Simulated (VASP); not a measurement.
Write the native input for VASP 6.6.1 that does the following.

```
Task                   : band structure
Functional             : PBE
Potentials or basis    : VASP PAW PBE potentials, release 64 (Hg, S)
Cutoff                 : 520 eV
k mesh                 : 6 × 6 × 4
Occupations            : fermi-dirac, width 0.05 eV
Spin                   : spin-orbit coupling, no magnetisation
Further INCAR settings : ALGO = Normal; EDIFF = 1e-07
```

The system is HgS.

```
Hg S
1.0
     3.64617    0.00000    0.00000
    -1.82308    3.15767    0.00000
     0.00000    0.00000    5.86498
Hg S
1 1
Direct
  0.33333 0.66667 0.00000
  0.66667 0.33333 0.50000
```

The cell was built by a generator and needn't be a form met in nature.

One way to write it, as run:

POSCAR

```
HgS
1.0
    3.6461656500      0.0000000000      0.0000000000
   -1.8230828300      3.1576720800      0.0000000000
    0.0000000000      0.0000000000      5.8649832200
Hg S
1 1
Direct
    0.3333333300      0.6666666700      0.0000000000
    0.6666666700      0.3333333300      0.5000000000
```

INCAR.step1

```
ALGO = Normal
EDIFF = 1E-7
ENCUT = 520
GGA = PE
GGA_COMPAT = F
ISIF = 2
ISMEAR = -1
LASPH = T
LCHARG = T
LORBIT = 11
LREAL = F
LSORBIT = T
LWAVE = F
MAGMOM = 0 0 0 0 0 0
NELM = 60
PREC = Accurate
SIGMA = 0.05
```

KPOINTS.step1

```
k-points
0
Gamma
  6 6 4
```

INCAR.step2

```
ALGO = Normal
EDIFF = 1E-7
ENCUT = 520
GGA = PE
GGA_COMPAT = F
ICHARG = 11
ISIF = 2
ISMEAR = 0
LASPH = T
LCHARG = F
LORBIT = 11
LREAL = F
LSORBIT = T
LWAVE = F
MAGMOM = 0 0 0 0 0 0
NELM = 60
PREC = Accurate
SIGMA = 0.05
```

KPOINTS.step2

```
path GMKGALHA,LM,KH
15
line-mode
reciprocal
 0.0000000000  0.0000000000  0.0000000000  G
 0.5000000000  0.0000000000  0.0000000000  M

 0.5000000000  0.0000000000  0.0000000000  M
 0.3333333333  0.3333333333  0.0000000000  K

 0.3333333333  0.3333333333  0.0000000000  K
 0.0000000000  0.0000000000  0.0000000000  G

 0.0000000000  0.0000000000  0.0000000000  G
 0.0000000000  0.0000000000  0.5000000000  A

 0.0000000000  0.0000000000  0.5000000000  A
 0.5000000000  0.0000000000  0.5000000000  L

 0.5000000000  0.0000000000  0.5000000000  L
 0.3333333333  0.3333333333  0.5000000000  H

 0.3333333333  0.3333333333  0.5000000000  H
 0.0000000000  0.0000000000  0.5000000000  A

 0.5000000000  0.0000000000  0.5000000000  L
 0.5000000000  0.0000000000  0.0000000000  M

 0.3333333333  0.3333333333  0.0000000000  K
 0.3333333333  0.3333333333  0.5000000000  H
```

Potentials or basis: VASP PAW PBE potentials, release 64 (Hg, S).

Run with:

```bash
$ cat potpaw_PBE.64/Hg/POTCAR potpaw_PBE.64/S/POTCAR > POTCAR
$ cp INCAR.step1 INCAR
$ cp KPOINTS.step1 KPOINTS
$ mpirun -np 1 vasp_ncl > vasp.out
$ cp INCAR.step2 INCAR
$ cp KPOINTS.step2 KPOINTS
$ mpirun -np 1 vasp_ncl > vasp.out
```

Wall time 6.1 min on 1 thread of Intel(R) Xeon(R) Platinum 8488C (Sapphire Rapids), on a shared host, peak memory 0.55 GiB.
